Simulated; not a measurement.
The calculation used DFT PBE, scalar-relativistic, plane waves, PAW. Several structures of Bi₅O₂ from a search were relaxed, and the powder pattern of one of them was computed from 10° to 70° in 2θ (λ = 1.5406 Å).

Cu Kα1 powder pattern (kinematic, no thermal factors).
```json
{"2θ (°)": "11.10", "relative intensity": "3"}
{"2θ (°)": "16.69", "relative intensity": "7"}
{"2θ (°)": "22.31", "relative intensity": "2"}
{"2θ (°)": "27.99", "relative intensity": "100"}
{"2θ (°)": "28.86", "relative intensity": "25"}
{"2θ (°)": "29.55", "relative intensity": "16"}
{"2θ (°)": "29.67", "relative intensity": "45"}
{"2θ (°)": "29.95", "relative intensity": "83"}
{"2θ (°)": "30.08", "relative intensity": "46"}
{"2θ (°)": "30.95", "relative intensity": "32"}
{"2θ (°)": "31.64", "relative intensity": "4"}
{"2θ (°)": "31.72", "relative intensity": "20"}
{"2θ (°)": "32.29", "relative intensity": "5"}
{"2θ (°)": "33.28", "relative intensity": "45"}
{"2θ (°)": "33.74", "relative intensity": "4"}
{"2θ (°)": "34.36", "relative intensity": "49"}
{"2θ (°)": "34.47", "relative intensity": "19"}
{"2θ (°)": "35.30", "relative intensity": "9"}
{"2θ (°)": "36.39", "relative intensity": "72"}
{"2θ (°)": "37.72", "relative intensity": "20"}
{"2θ (°)": "37.98", "relative intensity": "9"}
{"2θ (°)": "39.58", "relative intensity": "2"}
{"2θ (°)": "40.13", "relative intensity": "2"}
{"2θ (°)": "41.66", "relative intensity": "7"}
{"2θ (°)": "43.15", "relative intensity": "4"}
{"2θ (°)": "44.37", "relative intensity": "3"}
{"2θ (°)": "45.53", "relative intensity": "5"}
{"2θ (°)": "46.06", "relative intensity": "16"}
{"2θ (°)": "46.55", "relative intensity": "23"}
{"2θ (°)": "47.76", "relative intensity": "24"}
{"2θ (°)": "49.02", "relative intensity": "2"}
{"2θ (°)": "50.85", "relative intensity": "3"}
{"2θ (°)": "51.14", "relative intensity": "4"}
{"2θ (°)": "51.78", "relative intensity": "5"}
{"2θ (°)": "51.90", "relative intensity": "5"}
{"2θ (°)": "52.09", "relative intensity": "24"}
{"2θ (°)": "52.73", "relative intensity": "2"}
{"2θ (°)": "53.09", "relative intensity": "24"}
{"2θ (°)": "53.29", "relative intensity": "35"}
{"2θ (°)": "54.03", "relative intensity": "14"}
{"2θ (°)": "55.04", "relative intensity": "9"}
{"2θ (°)": "55.31", "relative intensity": "3"}
{"2θ (°)": "55.98", "relative intensity": "11"}
{"2θ (°)": "56.65", "relative intensity": "1"}
{"2θ (°)": "57.85", "relative intensity": "10"}
{"2θ (°)": "59.31", "relative intensity": "10"}
{"2θ (°)": "59.36", "relative intensity": "14"}
{"2θ (°)": "59.46", "relative intensity": "1"}
{"2θ (°)": "59.78", "relative intensity": "3"}
{"2θ (°)": "60.17", "relative intensity": "25"}
{"2θ (°)": "60.65", "relative intensity": "6"}
{"2θ (°)": "60.67", "relative intensity": "8"}
{"2θ (°)": "60.86", "relative intensity": "2"}
{"2θ (°)": "61.10", "relative intensity": "12"}
{"2θ (°)": "61.34", "relative intensity": "13"}
{"2θ (°)": "61.43", "relative intensity": "12"}
{"2θ (°)": "62.18", "relative intensity": "1"}
{"2θ (°)": "62.24", "relative intensity": "1"}
{"2θ (°)": "62.54", "relative intensity": "1"}
{"2θ (°)": "62.63", "relative intensity": "2"}
{"2θ (°)": "63.52", "relative intensity": "1"}
{"2θ (°)": "63.57", "relative intensity": "3"}
{"2θ (°)": "63.97", "relative intensity": "6"}
{"2θ (°)": "64.26", "relative intensity": "1"}
{"2θ (°)": "64.29", "relative intensity": "1"}
{"2θ (°)": "64.50", "relative intensity": "3"}
{"2θ (°)": "65.01", "relative intensity": "5"}
{"2θ (°)": "66.09", "relative intensity": "6"}
{"2θ (°)": "66.26", "relative intensity": "4"}
{"2θ (°)": "67.20", "relative intensity": "4"}
{"2θ (°)": "67.57", "relative intensity": "7"}
{"2θ (°)": "68.33", "relative intensity": "6"}
{"2θ (°)": "68.84", "relative intensity": "17"}
{"2θ (°)": "69.13", "relative intensity": "2"}
{"2θ (°)": "69.89", "relative intensity": "2"}
```

**Question.** Which structure gives it?
A. Space group I4/mmm (No. 139), tetragonal, a = 3.967 Å, c = 22.421 Å. Around Bi on a site of symmetry 4mm lie 4 O at 2.36 Å, 12 Bi at 3.68–3.97 Å and 1 Bi at 4.33 Å; around Bi on a second site of symmetry 4mm lie 4 Bi at 3.41 Å, 4 Bi at 3.68 Å and 5 Bi at 3.90–3.97 Å; around O lie 4 Bi at 2.36 Å and 4 O at 2.80 Å; 1 more site not described.
B. Space group I4/m (No. 87), tetragonal, a = 7.887 Å, c = 5.673 Å. Bi on a site of symmetry m is surrounded by 2 O at 2.37 Å and 12 Bi at 3.45–3.90 Å; Bi on a site of symmetry 4/m is surrounded by 4 Bi at 3.45 Å and 8 Bi at 3.75 Å; O is surrounded by 4 Bi at 2.37 Å and 2 O at 2.84 Å.
C. Space group C2/m (No. 12), monoclinic, a = 6.230 Å, b = 3.508 Å, c = 15.968 Å, β = 94.2°. Bi on a site of symmetry 2/m has 6 O at 2.43 Å; around Bi on a site of symmetry m lie 2 O at 2.80 Å, 9 Bi at 3.32–3.72 Å, 1 O at 3.54 Å, 1 Bi at 4.05 Å, 1 O at 4.05 Å and 3 Bi at 4.25–4.36 Å; around O lie 3 Bi at 2.43 Å and 2 Bi at 2.80 Å; 1 more site not described.

**Answer.** C. Its strongest line, at 2θ = 27.99°, has d = λ/(2 sin θ) = 3.185 Å and is the (0 0 5) reflection of the conventional C2/m cell with a = 6.230 Å, b = 3.508 Å, c = 15.968 Å, β = 94.2°. The others have their strongest lines at 29.8° (I4/m); 30.1° (I4/mmm). In energy it lies 68 meV/atom above the lowest of those shown.

These are computed cells and needn't be stable.

Cost: 3 of the runs behind this (PBE cell relaxation; inputs of 7 atoms) took 2.1 to 5.1 min of wall time each, on one thread of Intel Xeon Platinum 8488C (Sapphire Rapids). Launch command: `dft run input.yaml --threads 1 --pin off --max-ram 2560MiB --backend cpu --events-out ev --progress --plain --runs-dir out`. The hosts were shared, so the times are rough. The program was a development build.
